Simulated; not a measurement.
Theory: DFT PBE, scalar-relativistic, plane waves, PAW. All cells share a 420 eV cutoff and Γ-centred k meshes spaced at most about 0.3 Å⁻¹ (about 0.25 or finer for metals, 2π included). No spin polarisation.

These are static total energies at zero pressure.

Problem. Which of these relaxed structures of Zr3SiW is the lowest in energy?
A.

```
Zr Si W
1.0
     3.73640    0.00000    0.00000
     0.00000    3.73640    0.00000
     0.00000    0.00000    7.85431
Zr Si W
3 1 1
Direct
  0.50000 0.50000 0.00000
  0.00000 0.00000 0.67417
  0.00000 0.00000 0.32583
  0.50000 0.50000 0.50000
  0.00000 0.00000 0.00000
```

B.

```
Zr Si W
1.0
    -1.73816    1.73816    7.91968
     1.73816   -1.73816    7.91968
     1.73816    1.73816   -7.91968
Zr Si W
3 1 1
Direct
  0.30382 0.30382 0.00000
  0.50321 0.50321 0.00000
  0.68697 0.68697 0.00000
  0.09568 0.09568 0.00000
  0.90375 0.90375 0.00000
```

Solution. B. The other, A, lies 0.55 eV/atom higher. Forms: B I4mm; A P4/mmm. Counting W or Zr atoms around Si (for each partner element, those within 1.25 times its shortest distance or 1.15 times the sum of covalent radii, where it is the nearest in units of that sum or under 1.3): B has Si 10; A has Si 8. Origin: A, invented; B, invented, then shaken at random and relaxed again. Shaken at random and relaxed again, A falls into B, 0.55 eV/atom lower, so it is a saddle point or a shallow minimum.

These runs have no spin–orbit coupling, which can matter for W. Cells without such a test can be saddle points. Some structure types and database cells were kept out of the candidates from the start, so a known form may be missing.
